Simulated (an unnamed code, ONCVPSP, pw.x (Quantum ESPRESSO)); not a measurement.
Equation-of-state test of one ONCV potential (beryllium)

| Property | Result |
| --- | --- |
| Element | Be (Z = 4) |
| Generator | ONCVPSP 4.0.1.1 (patched build) |
| Type | optimised norm-conserving Vanderbilt (ONCV) |
| Functional | PBE |
| Relativity | scalar-relativistic |
| Frozen core | [He] |
| Valence charge | 2 |
| Reference configuration | 2s2 |
| Partial waves | 2s: rc 2.30 bohr, ncon 5, nbas 10, qcut 3.1 1/bohr, 2 projectors, debl 0.7 Ha; p scattering state at 0.23 Ha: rc 1.80 bohr, ncon 3, nbas 6, qcut 5.3 1/bohr, local; d scattering state at 0.07 Ha: rc 2.00 bohr, ncon 3, nbas 8, qcut 5.5 1/bohr, 2 projectors, debl 3.8 Ha |
| Local potential | the p channel |
| Core correction | Teter function, fcfact 5, rcfact 1.4 |

In the p channel the program set the typed energies aside and used 0.050 Ha.

Atomic tests: cutoffs needed: 4.1 Ha and 20 Ha (the cutoffs (Ha) at which the residual kinetic energy of the hardest occupied pseudo-wave falls to 1 and 0.1 mHa per electron) The cutoffs count occupied waves only; projector 2 of the d channel, the hardest unoccupied one, needs 14 Ha at the loose tolerance.; ghost test: no bound ghost flagged; no localised positive-energy state flagged; largest excitation error: -8.2 meV (all-electron minus pseudo) for 2s0 2p1, out of 4 test configurations.

Crystal test: bcc Be in pw.x 7.5, no spin, 18³ k-points, Fermi–Dirac smearing 0.01 Ry, cutoffs 50/200 Ry. The reference is all-electron LAPW (unnamed code) with the same functional, mesh and smearing; V0 and B0 come from Birch–Murnaghan fits to the pressures at five volumes. Errors are pseudo minus all-electron; Δ is the rms difference of the E(V) curves that follow from these fits, minima aligned, over ±6 % about the mean V0. Mesh and smearing are coarse, so the numbers serve the comparison and aren't converged zero-temperature values; the lattice is a test structure that the element need not adopt.

All-electron: a0 = 2.501 Å (V0 = 7.82 Å³/atom), B0 = 122.0 GPa.

**Question.** How far does the potential miss the all-electron equation of state?

**Answer.** mean pressure error (GPa): -2.06; a0 (Å): 2.487; a0 error (%): -0.57; B0 error (%): +1.3; Δ (meV/atom): 3.5. The largest radius (2.30 bohr) exceeds half the bond length (2.05 bohr), so the spheres overlap, which is one possible source of error among others. This is a poor potential for the solid.

```tsv
V (Å³/atom)	P all-electron (GPa)	P pseudo (GPa)
7.430	6.89	4.54
7.625	3.27	1.08
7.821	0.04	-2.01
8.017	-2.85	-4.76
8.212	-5.43	-7.22
```

**Question.** At the middle volume, how do free energy and pressure move when the wave cutoff is lowered (ecutrho kept at four times it)?

**Answer.**

```tsv
cutoff (Ry)	shift of F (meV/atom)	shift of P (GPa)
22	+7.9	-0.69
30	+2.0	+0.03
40	+0.3	-0.03
```

The run at the middle volume (195 k-points, 4 iterations) took about 2.4 s on one core of a shared host (Neoverse-V2, 32 threads, 247 GiB, load 18).
